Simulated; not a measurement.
ZrAs:

```
CELL_PARAMETERS angstrom
3.10380 0.00000 0.00000
-1.55190 2.68797 0.00000
0.00000 0.00000 5.40108
ATOMIC_POSITIONS crystal
Zr 0.00000 0.00000 0.00000
As 0.00000 0.00000 0.50000
```

The cell was built by a generator and needn't be a form met in nature.

```yaml
Program: an electronic-structure code
Task: relaxation of cell and atoms
Functional: PBEsol
Dispersion: D4
Potentials_or_basis: built-in PAW
Cutoff: "420 eV (not typed: the program's choice for these potentials)"
k_mesh: 10 × 10 × 5
Occupations: fermi-dirac, width 0.05 eV
Spin: no spin polarisation
```

At the start: volume 22.53 Å³/atom.

Problem. How do energy, volume and symmetry change on relaxing?

Solution. It ends after 5 steps and the volume is 21.20 Å³/atom (-5.9 %); space group P6/mmm (No. 191, to 0.05 Å).

Step by step:
| step | energy change (eV) | largest force (eV/Å) | volume (Å³) |
| --- | --- | --- | --- |
| 1 | 0.0000 | 0.0000 | 45.06 |
| 2 | -0.0409 | 0.0000 | 42.61 |
| 3 | -0.0413 | 0.0000 | 42.37 |
| 4 | -0.0413 | 0.0000 | 42.39 |
| 5 | -0.0410 | 0.0000 | 42.39 |

Final structure:
```
CELL_PARAMETERS angstrom
3.03422 0.00000 0.00000
-1.51711 2.62771 0.00000
0.00000 0.00000 5.31719
ATOMIC_POSITIONS crystal
Zr 0.00000 0.00000 0.00000
As 0.00000 0.00000 0.50000
```

Caveat: the plane-wave basis is chosen anew once the cell has moved, so the energies of steps on either side of that aren't comparable; pairwise dispersion overbinds metals, which lowers pressure and volume; the PAW data sets come from PBE, with cores solved anew for the run's functional, which leaves a small shift of forces and pressure.

The PBEsol+D4 cell relaxation behind this (2 atoms in its input) needed 14 s of wall time on 2 threads of Intel Xeon at 2.5 GHz (Skylake/Cascade Lake), with a peak memory of 0.4 GiB. The command was `dft run input.yaml --threads 2 --pin off --max-ram 5632MiB --backend cpu --events-out ev --progress --plain --runs-dir out`. The host was shared, so the time is rough. The program was a development build.
